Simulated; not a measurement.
Input and command of a calculation (plane waves; scalar-relativistic PAW potentials unless the input names others):

```yaml
crystal:
  lattice:
    - [4.6960859533, 0.0, 0.0]
    - [-2.3480429766, 4.0669297339, 0.0]
    - [0.0, 0.0, 34.7949653055]
  atoms:
    - { symbol: Hg, position: [0.3333333333, 0.6666666667, 0.4561321586] }
    - { symbol: Te, position: [0.6666666667, 0.3333333333, 0.439298728] }
    - { symbol: Hg, position: [0.3333333333, 0.6666666667, 0.5606969944] }
    - { symbol: Te, position: [0.0, 0.0, 0.543872119] }
  periodic: [true, true, false]
kpoints:
  mp_grid: { grid: [12, 12, 1] }
hamiltonian:
  xc: pbe
  dispersion: d3bj
scf:
  occupations: { method: methfessel_paxton, width: 0.1 }
  initial_density: { chi_scale: 0.1 }
output:
  forces: true
  eigenvalues: true
  stress: true
accuracy: medium
```

```bash
dft run input.yaml --threads 2 --pin off --max-ram 5120MiB --backend cpu --events-out ev --progress --plain --runs-dir out
```

Abridged log:
```
Pseudopotentials: kind: paw
Pseudopotential: Hg, paw, valence charge 20, recommended cutoff 420 eV (normal)
Pseudopotential: Te, paw, valence charge 16, recommended cutoff 420 eV (normal)
Functional definition: PBE
Crystal: 4 atoms, lattice volume = 664.537 Å³
Basis set: ecut = 420 eV, 12975 PW (Γ), exchange–correlation on 64×64×480 points (8 copies of the dense FFT grid, shifted against one another)
Bands: 44, of which v1, the nominal top of the filled ones, is band 36 counted from 1 (35 counted from 0)
Symmetry: 6 space group operations
Space group: P3m1 (ITA 156), of the structure as read, at distance tolerance 8.7e-5 Å
k-points: 19 of 144 (time reversal used)
Initial density: superposition of atomic densities (chi_scale 0.1, normalization cell, long waves kept (reshape's long-wave potential 0.20 eV rms))
Initial wavefunctions: pseudopotential atomic-orbital guess
Functional: x = pbe(κ = 0.804, μ = 0.21951497), c = pbe(β = 0.06672455)
SCF iter   1: F=—  HF=-41588.090910 eV  |F-HF|=—  |Δ(HF+E_count)|=         —  Δρ=9.95e-3  dr2=1.20e0  ethr=1.69e-3  ⟨swp⟩=2.7  Hψ=6519  notcnv=0  defer=1
SCF iter   2: F=—  HF=-41588.211007 eV  |F-HF|=—  |Δ(HF+E_count)|=   1.20e-1  S|Δr|=    0.00e0  Δρ=9.40e-3  dr2=1.90e0  ethr=1.66e-3  ⟨swp⟩=5.6  Hψ=3019  notcnv=0  defer=52
SCF iter   3: F=—  HF=-41587.839723 eV  |F-HF|=—  |Δ(HF+E_count)|=   3.71e-1  S|Δr|=    0.00e0  Δρ=2.88e-3  dr2=3.12e-1  ethr=1.66e-3  ⟨swp⟩=4.5  Hψ=1859  notcnv=0  defer=66
SCF iter   4: F=—  HF=-41587.782465 eV  |F-HF|=—  |Δ(HF+E_count)|=   5.73e-2  S|Δr|=    0.00e0  Δρ=9.30e-4  dr2=1.21e-2  ethr=4.34e-4  ⟨swp⟩=3.4  Hψ=1580  notcnv=0  defer=66
SCF iter   5: F=—  HF=-41587.780104 eV  |F-HF|=—  |Δ(HF+E_count)|=   2.36e-3  S|Δr|=    0.00e0  Δρ=3.08e-4  dr2=1.35e-3  ethr=1.68e-5  ⟨swp⟩=3.1  Hψ=1445  notcnv=0  defer=65
SCF iter   6: F=—  HF=-41587.779963 eV  |F-HF|=—  |Δ(HF+E_count)|=   1.40e-4  S|Δr|=    0.00e0  Δρ=8.23e-5  dr2=1.34e-4  ethr=1.87e-6  ⟨swp⟩=3.1  Hψ=1336  notcnv=0  defer=65
SCF iter   7: F=—  HF=-41587.779971 eV  |F-HF|=—  |Δ(HF+E_count)|=   7.35e-6  S|Δr|=    0.00e0  Δρ=2.49e-5  dr2=4.82e-6  ethr=1.87e-7  ⟨swp⟩=3.1  Hψ=1348  notcnv=0  defer=65
SCF iter   8: F=—  HF=-41587.780123 eV  |F-HF|=—  |Δ(HF+E_count)|=   1.52e-4  S|Δr|=    0.00e0  Δρ=9.18e-6  dr2=6.20e-7  ethr=6.69e-9  ⟨swp⟩=3.1  Hψ=1702  notcnv=0  defer=65
SCF iter   9: F=-41587.780123 eV  HF=-41587.780123 eV  |F-HF|=4.83e-8  |Δ(HF+E_count)|=   5.53e-7  S|Δr|=    0.00e0  Δρ=2.28e-6  dr2=3.90e-8  ethr=1.39e-10  ⟨swp⟩=33.7  Hψ=5857  notcnv=0
SCF 1 converged in 9 iterations: F = -41587.780123 eV  dr2 = 3.90e-8
SCF converged after 9 iterations
Stability not checked: this state was not tested for a lower state beside it, because cold or Methfessel-Paxton smearing, or corrected tetrahedra, fill the levels in a way that the test cannot read (fill_not_monotonic; see scf.lower_state_search)
Free energy (F): -41587.780123 eV
Harris-Foulkes:  -41587.780123 eV  (|F-HF|=4.83e-8)
Internal energy: -41587.780467 eV  (E = F + TS)
E sigma→0 (E₀):  -41587.780209 eV
Entropy (-TS):   0.000343 eV (0.086 meV/atom)
Fermi energy:    -4.987918 eV
Step filling:    the computed levels leave a gap of 0.1252 eV = 1.3 smearing widths at the electron count; against every level under it full and every level over it empty, smearing changes F+E_penalty+E_count by +0.176 meV and its σ→0 estimate by +0.091 meV
  E_disp       = -0.975469  (pairwise vdW)
--- Forces (eV/Å), atoms counted from 1 ---
  atom   1  Hg     0.00000000     0.00000000     0.00031956
  atom   2  Te     0.00000000     0.00000000    -0.00074965
  atom   3  Hg     0.00000000     0.00000000    -0.00282165
  atom   4  Te     0.00000000     0.00000000     0.00320513
--- 2D stress c σ (N/m, compression-positive) ---
       -0.175255       0.000000       0.000000
        0.000000      -0.175255       0.000000
        0.000000       0.000000       0.000000
  P = ½ c Tr σ = -0.1753 N/m
  ° read free of the cell's end (the report's vacuum.weakly_bound_levels)
```

Apart from outputs, empty bands and the relaxation, which only the reference makes, the input differs from a reference run on usual settings in scf.initial_density.chi_scale: not typed → 0.1; accuracy: not typed → "medium"; scf.occupations.method: "gaussian" → "methfessel_paxton"; scf.occupations.width: 0.01 → 0.1; basis.ecutwfc: 420 → not typed. The reference, at the same geometry, ended its own course with largest force 0.003 eV/Å, gap on the mesh 0.12 eV. This run converged in 9 SCF iterations with an energy at zero smearing 0.02 meV/atom above the reference's, largest force 0.003 eV/Å, gap on the mesh 0.13 eV.

The run took 36 s on 2 threads of Arm Neoverse V2 (shared host), peak memory 0.92 GiB.